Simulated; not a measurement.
Molecular dynamics on a 2×2×1 supercell (16 atoms) of BAs (NiAs type), relaxed with r2SCAN. Forces come from PBEsol in a plane-wave code: a Nosé-Hoover thermostat at fixed volume, 300 K, steps of 1 fs. Spin polarisation is off, nuclei are classical, and the run is far too short for thermal averages. The structure comes from a prototype and may be hypothetical.

```yaml
crystal:
  lattice:
    - [6.5100256348, -1.0e-10, 0.0]
    - [-3.2550128173, 5.637847579, 0.0]
    - [0.0, 0.0, 5.4210204996]
  atoms:
    - { symbol: B, position: [0.0, 0.0, 0.0] }
    - { symbol: B, position: [0.0, 0.0, 0.5] }
    - { symbol: As, position: [0.1666666667, 0.3333333333, 0.25] }
    - { symbol: As, position: [0.3333333333, 0.1666666667, 0.75] }
    - { symbol: B, position: [0.0, 0.5, 0.0] }
    - { symbol: B, position: [0.0, 0.5, 0.5] }
    - { symbol: As, position: [0.1666666667, 0.8333333333, 0.25] }
    - { symbol: As, position: [0.3333333333, 0.6666666667, 0.75] }
    - { symbol: B, position: [0.5, 0.0, 0.0] }
    - { symbol: B, position: [0.5, 0.0, 0.5] }
    - { symbol: As, position: [0.6666666667, 0.3333333333, 0.25] }
    - { symbol: As, position: [0.8333333333, 0.1666666667, 0.75] }
    - { symbol: B, position: [0.5, 0.5, 0.0] }
    - { symbol: B, position: [0.5, 0.5, 0.5] }
    - { symbol: As, position: [0.6666666667, 0.8333333333, 0.25] }
    - { symbol: As, position: [0.8333333333, 0.6666666667, 0.75] }
kpoints:
  mp_grid: { grid: [3, 3, 3] }
hamiltonian:
  xc: pbesol
scf:
  occupations: { method: fermi_dirac, width: 0.026 }
md:
  ensemble: nvt_nose_hoover
  temperature: 300
  timestep: 1.0
  n_steps: 20
  initial_velocities: maxwell_boltzmann
  seed: 7519
```

Command: `dft run input.yaml --threads 4 --pin off --max-ram 3686MiB --backend cpu --events-out ev --progress --plain --runs-dir out`.

Question: What wall time did it need on 4 threads of Arm Neoverse V2, with other jobs on the host, and how much host memory at the peak?

Answer: About 80 s, with a peak of 0.85 GiB.

Question: How do temperature and energy develop?

Answer: The temperature goes from 300 K to 153 K in 20 fs. The thermostat hasn't had time to restore it. The atoms start on their lattice sites with kinetic energy alone, so much of it first passes into potential energy. By the last step the atoms have moved 0.09 Å in the root mean square, the drift of the whole cell taken out, 0.14 Å at most.
```tsv
step	t (fs)	T (K)	free energy F from step 0 (meV/atom)	kinetic energy (meV/atom)	largest force (eV/Å)
0	0	300	0.0	36.4	0.00
1	1	299	0.1	36.3	0.05
2	2	298	0.3	36.1	0.10
3	3	295	0.6	35.8	0.15
4	4	291	1.0	35.3	0.20
5	5	287	1.6	34.8	0.25
6	6	281	2.3	34.1	0.29
7	7	275	3.1	33.3	0.34
8	8	267	4.0	32.4	0.38
9	9	259	4.9	31.4	0.43
10	10	251	6.0	30.4	0.47
11	11	241	7.1	29.3	0.51
12	12	232	8.3	28.1	0.55
13	13	222	9.5	26.9	0.58
14	14	211	10.8	25.6	0.62
15	15	201	12.0	24.4	0.65
16	16	191	13.3	23.1	0.67
17	17	181	14.5	21.9	0.69
18	18	171	15.7	20.7	0.72
19	19	162	16.9	19.6	0.75
20	20	153	18.0	18.5	0.79
```

Positions (Å) and forces (eV/Å) at step 20:
```
B    0.000   0.061   0.086    -0.028  -0.263   0.123
B    0.104   0.028   2.689    -0.262  -0.140  -0.087
As   0.005   1.943   1.353    -0.178  -0.680   0.072
As   1.612   0.943   4.097     0.000  -0.070  -0.172
B   -1.623   2.734  -0.011     0.156   0.279  -0.016
B   -1.641   2.921   2.687     0.046  -0.209   0.049
As  -1.557   4.668   1.360    -0.567   0.518   0.170
As  -0.020   3.710   4.135     0.217   0.379  -0.558
B    3.202   0.105   0.051     0.146  -0.723  -0.038
B    3.342   0.120   2.745    -0.259  -0.376  -0.019
As   3.222   1.879   1.324     0.358   0.133   0.282
As   4.867   0.951   4.034     0.456  -0.150   0.054
B    1.770   2.826   0.033    -0.574   0.278  -0.139
B    1.507   2.803   2.704     0.210   0.265   0.202
As   1.591   4.690   1.287     0.393   0.335   0.369
As   3.278   3.722   4.073    -0.115   0.424  -0.293
```
